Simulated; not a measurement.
# SnTe: the band gap up the ladder of functionals

One table from this session's results is given with a row withheld; the runs are named, their logs left out.

The runs shown are made with an electronic-structure code. PAW datasets, plane waves. Spin-unpolarised throughout. Whether this structure exists isn't addressed.

## The cell

The cell was relaxed beforehand with r2SCAN.

The sheet's in-plane cell has a = 4.725 Å, b = 4.493 Å (γ = 90.0°), and its outermost atoms lie 3.00 Å apart along the normal. Around Sn lie 3 Te at 2.90–3.04 Å; around Te lie 3 Sn at 2.90–3.04 Å.

The structure in full:

```xyz
4
Lattice="4.7250 0.0000 0.0000 0.0000 4.4932 0.0000 0.0000 0.0000 29.4168" Properties=species:S:1:pos:R:3 pbc="T T F"
Sn    0.3951    0.0000   10.8881
Te    2.4399    2.2466   10.9980
Sn    2.7576    2.2466    8.1119
Te    0.0774    0.0000    8.0020
```
Periodic in the plane only; c spans the vacuum.

The first run:

input.yaml

```yaml
crystal:
  lattice:
    - [4.7250220415, 0.0, 0.0]
    - [0.0, 4.4932235233, 0.0]
    - [0.0, 0.0, 29.4168237988]
  atoms:
    - { symbol: Sn, position: [0.0836214693, 0.0, 0.3701301196] }
    - { symbol: Te, position: [0.5163785307, 0.5, 0.3738664057] }
    - { symbol: Sn, position: [0.5836214693, 0.5, 0.2757587816] }
    - { symbol: Te, position: [0.0163785307, 0.0, 0.2720224955] }
  periodic: [true, true, false]
kpoints:
  mp_grid: { grid: [6, 6, 1] }
  band_path:
    path: [[0, 0, 0], [0.5, 0, 0], [0.5, 0.5, 0], [0, 0.5, 0], [0, 0, 0]]
    npoints: 10
hamiltonian:
  xc: pbe
scf:
  occupations: { method: fermi_dirac, width: 0.02 }
  n_extra_bands: 5
output:
  forces: true
  stress: true
  eigenvalues: true
  write_density: true
  write_potential: true
  elf: true
  volumetric_format: npy
```

The run is started by

```
$ dft run input.yaml --threads 2 --pin off --max-ram 20275MiB --backend cpu --events-out ev --progress --plain --runs-dir out
```

Among the steps run: PBE band path; r2SCAN; Single point with HSE06; PBE+SOC at the same geometry; PBE0; Single point with LDA; Single point with HSE06+SOC; r2SCAN0; r2SCANh at the same geometry.

One of the session's tables, all rows but one given; the rest of the session is left out.

| level | gap (eV) |
| --- | --- |
| PBE | 0.87 |
| r2SCAN | 1.04 |
| HSE06 | 1.20 |
| PBE+SOC | 0.76 |
| PBE0 | ? |
| LDA | 0.83 |
| HSE06+SOC | 1.08 |
| r2SCAN0 | 1.77 |
| r2SCANh | 1.33 |

**Question.** Estimate the row for PBE0.

The run gave: gap (eV): 1.63. In the column «gap (eV)» it lies between r2SCANh (1.33) and r2SCAN0 (1.77).

Meshes: PBE 6×6×1, r2SCAN 6×6×1, HSE06 4×4×1, PBE+SOC 6×6×1, PBE0 4×4×1, LDA 6×6×1, HSE06+SOC 4×4×1, r2SCAN0 4×4×1, r2SCANh 4×4×1

PBE reaches 73 % of the HSE06 value, and r2SCAN 87 %. PBE0 lies 0.43 eV above HSE06, which differs from it by screening the long-range exchange. The levels disagree on whether the gap is direct.

Caveats from the session: Warnings in the runs' records: stress scf threshold loose, stress exchange threshold loose.

Timing: 9 timed runs behind this (inputs of 4 atoms) took 7 s to 2.4 min of wall time each (median 50 s), on 2 threads of AMD EPYC 7R13 (Zen 3), plus one NVIDIA H100 GPU for 6 of the runs. For example: LDA single point, 14 s on 2 threads; PBE band structure, 25 s on 2 threads; r2SCAN single point, 37 s on 2 threads; HSE06 single point, 52 s on one NVIDIA H100 GPU, with 2 threads; PBE0 single point, 52 s on one NVIDIA H100 GPU, with 2 threads; r2SCANh single point, 59 s on one NVIDIA H100 GPU, with 2 threads. Each time covers all that its run computed. The hosts were shared, so the times are rough. The program was a development build.
